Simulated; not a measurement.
Calculated field gradients at the nuclei for Sr2BIN2

The cell is a structure deposited in the COD, ions relaxed with PBE at fixed cell.

Space group P2_1/m (No. 11); a = 10.2840, b = 4.2240, c = 13.2460 Å, β = 90.87°.

```csv
site,Wyckoff,site symmetry,x,y,z
Sr1,2e,m,0.6037,0.2500,0.8260
Sr3,2e,m,0.0765,0.2500,0.9035
Sr5,2e,m,0.1947,0.2500,0.3848
Sr7,2e,m,0.6499,0.2500,0.3690
B9,2e,m,0.5826,0.2500,0.6041
B11,2e,m,0.1612,0.2500,0.1475
I13,2e,m,0.6525,0.2500,0.0950
I15,2e,m,0.0780,0.2500,0.6418
N17,2e,m,0.6959,0.2500,0.5542
N19,2e,m,0.2702,0.2500,0.2058
N21,2e,m,0.4755,0.2500,0.6613
N23,2e,m,0.0520,0.2500,0.0906
```

One atom of each set is listed.

Computed with an electronic-structure code: DFT, r2SCAN, plane waves and PAW, scalar-relativistic, 500 eV cutoff, Γ-centred 3×7×2 k-points, Fermi–Dirac smearing 0.02 eV.

V_zz is the principal component of the electric field gradient with the largest magnitude, η = (V_xx − V_yy)/V_zz and C_Q = eQV_zz/h.

Sr-87: I = 9/2, Q = 305.0 mb; ¹⁰B: I = 3, Q = 84.59 mb; 127I: I = 5/2, Q = -688.2 mb; ¹⁴N: I = 1, Q = 20.44 mb. Quadrupole moments are those of Pyykkö's year-2017 table.

(1) What field gradients does the calculation give at each kind of site?

Results:

(1) 

| site | atoms | first shell | V_zz (10²¹ V/m²) | η | C_Q (MHz) |
| --- | --- | --- | --- | --- | --- |
| Sr1 | 2 | 3 N at 2.52–2.53 Å, 3 I at 3.55–3.59 Å; also 3 B at 2.94–3.23 Å | -6.35 | 0.99 | -46.8 |
| Sr3 | 2 | 3 N at 2.49 Å, 3 I at 3.47–3.50 Å; also 3 B at 3.29–3.33 Å, 2 Sr at 3.69 Å | -6.78 | 0.92 | -50.0 |
| Sr5 | 2 | 3 N at 2.51–2.52 Å, 3 I at 3.52–3.63 Å; also 3 B at 3.12–3.16 Å | 7.25 | 0.72 | 53.4 |
| Sr7 | 2 | 3 N at 2.49–2.50 Å, 3 I at 3.51–3.63 Å; also 3 B at 3.20–3.21 Å | 9.75 | 0.41 | 71.9 |
| B9 | 2 | 2 N at 1.35 Å, angle 175°; also 6 Sr at 2.94–3.21 Å | -3.50 | 0.01 | -7.15 |
| B11 | 2 | 2 N at 1.34–1.35 Å, angle 179°; also 6 Sr at 3.16–3.33 Å | -3.56 | 0.00 | -7.27 |
| I13 | 2 | 6 Sr at 3.50–3.63 Å | -6.77 | 0.17 | 113 |
| I15 | 2 | 6 Sr at 3.47–3.63 Å | -5.79 | 0.72 | 96.4 |
| N17 | 2 | 1 B at 1.35 Å; also 3 Sr at 2.49–2.52 Å | -0.55 | 0.78 | -0.272 |
| N19 | 2 | 1 B at 1.35 Å; also 3 Sr at 2.51–2.52 Å | -0.41 | 0.38 | -0.204 |
| N21 | 2 | 1 B at 1.35 Å; also 3 Sr at 2.50–2.53 Å | -0.65 | 0.18 | -0.320 |
| N23 | 2 | 1 B at 1.34 Å; also 3 Sr at 2.49 Å | -0.69 | 0.54 | -0.342 |

At B9 and B11 V_zz points along the line of its two bonds (within 1°) in each case. At N19 and N23 V_zz points along its bond to B (within 12°) in each case.

The largest force is 0.4 eV/Å, so the atoms aren't at the calculated equilibrium and relaxing them would move these values. Without spin–orbit coupling the gradients at and beside I can be off by some per cent, at some sites by more. With these PAW files V_zz is typically within 2 to 3 % of all-electron values, but misses above 10 % occur on I. Where η is near 1 the sign of V_zz means little.

The run behind this (24 atoms in its input) needed 3.8 min on one thread of Arm Neoverse V2. Launch command: `dft run input.yaml --threads 1 --pin off --max-ram 3072MiB --backend cpu --events-out ev --progress --plain --runs-dir out`. The host was shared, so the time is rough. The program was a development build.
